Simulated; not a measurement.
**Thermal properties of HfTiO₄ from its phonons**

All numbers below come from an electronic-structure code, DFT PBE, scalar-relativistic, plane waves, PAW. Cutoff 420 eV, 6×6×4 k-points (Γ-centred), fixed occupations. No spin polarisation. Phonons by linear response, acoustic sum rule imposed.

Equilibrium structure at this level:
```
Hf Ti O
1.0
     3.31542   -3.41428    0.00000
     3.31542    3.41428    0.00000
     0.00000    0.00000    6.32572
Hf Ti O
2 2 8
Direct
  0.51016 0.48984 0.99600
  0.48984 0.51016 0.49600
  0.98816 0.01184 0.28389
  0.01184 0.98816 0.78389
  0.70301 0.70598 0.24441
  0.70598 0.70301 0.74441
  0.29402 0.29699 0.24441
  0.29699 0.29402 0.74441
  0.19691 0.80309 0.98612
  0.18393 0.81607 0.49514
  0.81607 0.18393 0.99514
  0.80309 0.19691 0.48612
```

It was reached by relaxing an invented guess, and it needn't be the stable form of this composition. Spin–orbit coupling is left out, which matters for heavy elements. The q mesh is coarse, so values between its points are rough. Modes under 40 cm⁻¹ are poorly fixed.

Force constants from linear response on a 2×2×1 q mesh, interpolated to a fine mesh.

(1) What is the zero-point energy per atom?

(2) How large are the vibrational entropy and heat capacity at 300 K?

(3) Tabulate them against temperature.

Answers

(1) 65.5 meV.

(2) S = 2.39 k_B and C_V = 2.32 k_B per atom, 77 % of the Dulong–Petit value.

(3)
| T (K) | F_vib (meV/atom) | S (k_B/atom) | C_V (k_B/atom) |
| --- | --- | --- | --- |
| 100 | 63.7 | 0.59 | 0.94 |
| 200 | 54.5 | 1.55 | 1.84 |
| 300 | 37.4 | 2.39 | 2.32 |
| 400 | 13.6 | 3.10 | 2.57 |
| 500 | -15.7 | 3.69 | 2.70 |
| 600 | -49.6 | 4.19 | 2.79 |
| 700 | -87.6 | 4.62 | 2.84 |
| 800 | -129.1 | 5.00 | 2.87 |
| 900 | -173.7 | 5.34 | 2.90 |
| 1000 | -221.1 | 5.65 | 2.92 |

The PBE phonon run behind this took 25 min of wall time on 4 threads of Intel Xeon Platinum 8259CL (Skylake/Cascade Lake), with a peak memory of 3.6 GiB. The command was `dft run input.yaml --threads 4 --pin off --max-ram 8192MiB --backend cpu --events-out ev --progress --plain --runs-dir out`. The host was shared with other jobs. The program was a development build.
